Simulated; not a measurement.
# From LuTa2 to LuSb$_{2}$

```
Lu Ta
1.0
     0.00000    3.98603    3.98603
     3.98603    0.00000    3.98603
     3.98603    3.98603    0.00000
Lu Ta
2 4
Direct
  0.00000 0.00000 0.00000
  0.25000 0.25000 0.25000
  0.62500 0.62500 0.62500
  0.12500 0.62500 0.62500
  0.62500 0.62500 0.12500
  0.62500 0.12500 0.62500
```

Computed with plane-wave PAW DFT: PBEsol, 420 eV cutoff, 7×7×7 Γ-centred mesh, fermi-dirac occupations of width 0.100 eV. Spin: none. Single points at fixed atoms.

Now every Ta is replaced by Sb on the same fractional sites, and the cell goes from 21.11 to 26.94 Å³ an atom (a = 6.114 Å, b = 6.114 Å, c = 6.114 Å, α = 60.00°, β = 60.00°, γ = 60.00°; 7×7×7 Γ-centred mesh, fermi-dirac occupations of width 0.100 eV).

Problem. How do gap, charges, pressure and binding respond?

Solution. The runs give:

```json
{"quantity": "pressure (GPa)", "LuTa2": "-1.4", "LuSb$_{2}$": "0.8"}
{"quantity": "formation energy (eV/atom)", "LuTa2": "0.242", "LuSb$_{2}$": "-0.026"}
```

Mean Bader charges in e: Ta -0.62 becomes Sb -0.53; Lu +1.23 → +1.07. Sb is more electronegative than Ta (Pauling 2.05 against 1.50); its site moves by +0.08 e an atom, and Lu by -0.16. Neither shows a clear gap on its mesh. At these unrelaxed cells the formation energy of LuSb$_{2}$ is the lower, by 0.27 eV an atom.

Origins: LuTa2, a known structure type with other elements put in, at an estimated volume; LuSb2, a known structure type with other elements put in, at an estimated volume. An invented cell need not be a known compound.

Caveats: atoms and cells are not relaxed; pressure is positive in compression; a dash marks a value that doesn't apply or isn't given.

Run times: of two timed runs behind this (inputs of 6 atoms), the shorter took 51 s of wall time and the longer 67 s, on one thread (processor not recorded). The program was a development build.
